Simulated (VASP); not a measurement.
Input of a VASP 6.6.1 run:

Contents of INCAR:

```
SYSTEM = HfGe2
  PREC = Normal
  ENCUT = 520
  EDIFF = 1E-4
  ISMEAR = 0
  SIGMA = 0.15
  LREAL = .False.
  LASPH = .True.
  NELM = 60
  ALGO = Fast
  ISIF = 3
  LWAVE = .False.
  LCHARG = .False.
  GGA = PE
  IBRION = 2
  NSW = 24
  EDIFFG = -0.08
  KPAR = 2
```

Contents of KPOINTS:

```
regular mesh
0
Gamma
  5 5 5
  0 0 0
```

Contents of POSCAR:

```
HfGe2
1.0
    1.9050000000     -7.5000000000      0.0000000000
    1.9050000000      7.5000000000      0.0000000000
    0.0000000000      0.0000000000      3.7800000000
Hf Ge
2 4
Direct
    0.1020000000      0.8980000000      0.7500000000
    0.8980000000      0.1020000000      0.2500000000
    0.2460000000      0.7540000000      0.2500000000
    0.7540000000      0.2460000000      0.7500000000
    0.4460000000      0.5540000000      0.7500000000
    0.5540000000      0.4460000000      0.2500000000
```

Potentials or basis: VASP PAW PBE potentials, release 64 (Hf_pv, Ge_d).

Run with:

```bash
$ cat potpaw_PBE.64/Hf_pv/POTCAR potpaw_PBE.64/Ge_d/POTCAR > POTCAR
$ mpirun -np 2 vasp_std > vasp.out
```

**Question.** What does it give for the space group after relaxing (to 0.05 Å)?

**Answer.** Cmcm (No. 63).

**Question.** Predict the band gap on the k mesh.

**Answer.** None (metal or under the smearing width).

**Question.** Predict the relaxed volume.

**Answer.** 18.21 Å³/atom.

Final structure:
```cif
data_structure
_symmetry_space_group_name_H-M 'P 1'
_symmetry_Int_Tables_number 1
_cell_length_a 7.7621
_cell_length_b 7.7621
_cell_length_c 3.7694
_cell_angle_alpha 90.000
_cell_angle_beta 90.000
_cell_angle_gamma 151.247
_cell_volume 109.25
loop_
_atom_site_label
_atom_site_type_symbol
_atom_site_fract_x
_atom_site_fract_y
_atom_site_fract_z
_atom_site_occupancy
Hf1 Hf 0.10400 0.89600 0.75000 1
Hf2 Hf 0.89600 0.10400 0.25000 1
Ge1 Ge 0.24948 0.75052 0.25000 1
Ge2 Ge 0.75052 0.24948 0.75000 1
Ge3 Ge 0.43827 0.56173 0.75000 1
Ge4 Ge 0.56173 0.43827 0.25000 1
```

Spin-orbit coupling is left out, which matters for the levels of Hf.

Timing: the PBE cell relaxation behind this (6 atoms in its input) took 3.5 min of wall time on 2 MPI ranks of Intel Xeon 6975P-C (Granite Rapids). The host was shared with other jobs.
